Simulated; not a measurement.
The calculation used DFT PBE, scalar-relativistic, plane waves, PAW. Several structures of Ba2Nb2SiN2 were relaxed, and the powder pattern of one of them was computed from 10° to 70° in 2θ (λ = 1.5406 Å; lines under 1 % are left out).

Cu Kα1 powder pattern (kinematic, no thermal factors).
| 2θ (°) | relative intensity |
| --- | --- |
| 13.41 | 15 |
| 22.13 | 2 |
| 24.88 | 2 |
| 27.01 | 28 |
| 28.37 | 100 |
| 32.38 | 4 |
| 35.48 | 44 |
| 37.05 | 15 |
| 38.09 | 5 |
| 41.00 | 3 |
| 44.91 | 2 |
| 45.15 | 27 |
| 48.56 | 16 |
| 48.78 | 3 |
| 51.05 | 15 |
| 53.03 | 2 |
| 55.32 | 5 |
| 55.68 | 1 |
| 58.49 | 2 |
| 58.69 | 12 |
| 58.84 | 2 |
| 59.43 | 24 |
| 61.90 | 9 |
| 64.73 | 6 |
| 67.46 | 3 |
| 67.78 | 3 |

**Question.** Which structure gives it?
A. Space group C2/m (No. 12), monoclinic, a = 7.571 Å, b = 7.039 Å, c = 6.091 Å, β = 91.6°. Around Ba on its first site lie 2 N at 2.80 Å, 2 Si at 3.05 Å, 2 Ba at 3.52 Å, 2 Ba at 3.79 Å and 8 Nb at 3.95–4.03 Å; around Nb lie 2 N at 2.04 Å, 2 Si at 2.58 Å, 2 Nb at 3.52 Å, 2 Nb at 3.79 Å and 8 Ba at 3.95–4.03 Å; around Si lie 2 N at 2.12 Å, 4 Nb at 2.58 Å and 2 Ba at 3.05 Å; around N lie 2 Nb at 2.04 Å, 1 Si at 2.12 Å and 2 Ba at 2.74–2.80 Å; 1 more site not described.
B. Space group P-3m1 (No. 164), trigonal, a = 4.395 Å, c = 12.281 Å. Around Ba lie 3 N at 2.66 Å, 1 Si at 3.47 Å and 3 Nb at 3.66 Å; Nb has 1 N at 1.86 Å, 3 Si at 2.67 Å, 3 Nb at 3.03 Å and 3 Ba at 3.66 Å; Si has 6 Nb at 2.67 Å and 2 Ba at 3.47 Å; N is surrounded by 1 Nb at 1.86 Å and 3 Ba at 2.66 Å.
C. Space group P4mm (No. 99), tetragonal, a = 5.057 Å, c = 6.598 Å. Around Ba on its first site lie 4 N at 2.66 Å, 2 Si at 3.22–3.38 Å, 4 Ba at 3.59 Å and 4 Nb at 3.66 Å; Nb is surrounded by 1 N at 1.81 Å, 2 Si at 2.63 Å, 4 Nb at 3.58 Å, 2 Ba at 3.66 Å and 2 Ba at 3.90 Å; Si has 4 Nb at 2.63 Å and 2 Ba at 3.22–3.38 Å; N has 1 Nb at 1.81 Å and 4 Ba at 2.66–2.78 Å; 1 more site not described.

**Answer.** C. Its strongest line, at 2θ = 28.37°, has d = λ/(2 sin θ) = 3.144 Å and is the (1 1 1) reflection of the conventional P4mm cell with a = 5.057 Å, c = 6.598 Å. The others have their strongest lines at 29.3° (A); 27.5° (B).

The cells needn't be stable.
